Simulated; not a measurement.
# Two states of MnMoO4

```yaml
crystal:
  lattice:
    - [4.61191, 0.00000, 0.00000]
    - [0.00000, 5.62359, 0.00000]
    - [-0.05201, 0.00000, 4.84534]
  atoms:
    - { symbol: Mo, position: [0.00000, 0.18258, 0.25000] }
    - { symbol: Mo, position: [0.00000, 0.81742, 0.75000] }
    - { symbol: Mn, position: [0.50000, 0.68400, 0.25000] }
    - { symbol: Mn, position: [0.50000, 0.31600, 0.75000] }
    - { symbol: O, position: [0.21690, 0.10510, 0.93630] }
    - { symbol: O, position: [0.78310, 0.10510, 0.56370] }
    - { symbol: O, position: [0.78310, 0.89490, 0.06370] }
    - { symbol: O, position: [0.21690, 0.89490, 0.43630] }
    - { symbol: O, position: [0.25650, 0.37770, 0.39960] }
    - { symbol: O, position: [0.74350, 0.37770, 0.10040] }
    - { symbol: O, position: [0.74350, 0.62230, 0.60040] }
    - { symbol: O, position: [0.25650, 0.62230, 0.89960] }
```

The numbers come from plane-wave PAW DFT: PBE, with U_eff = 4.14 eV on Mn d, U_eff = 0.89 eV on Mo d (all-electron-ortho-atomic projectors), 420 eV, 4×3×4 Γ-centred k points, fermi-dirac occupations (width 0.0547 eV). Nothing was relaxed.

State A: Mn3 up, Mn4 up (collinear spin). State B: Mn3 down, Mn4 up (collinear spin).

Problem. Compare the two self-consistent states.

Solution. State B is lower by 3.6 meV an atom at zero smearing.

| state | free energy (meV/atom) | largest moment in a small sphere (μB) | net moment (μB/cell) | gap on mesh (eV) | pressure (GPa) | largest force (eV/Å) |
| --- | --- | --- | --- | --- | --- | --- |
| A | 3.6 | 3.95 | 10.00 | 1.17 | 24.1 | 0.50 |
| B | 0.0 | 3.94 | 0.00 | 1.53 | 23.7 | 0.48 |

Origin: a known structure type with other elements, at an estimated volume, so it need not be a known compound. Caveats: atoms or cell far from equilibrium; an odd or shifted mesh can miss the band edges, so this level's true gap may be smaller.

Run times: of two timed runs behind this (inputs of 12 atoms), the shorter took 73 s of wall time and the longer 2.2 min, on 2 threads (processor not recorded). The program was a development build.
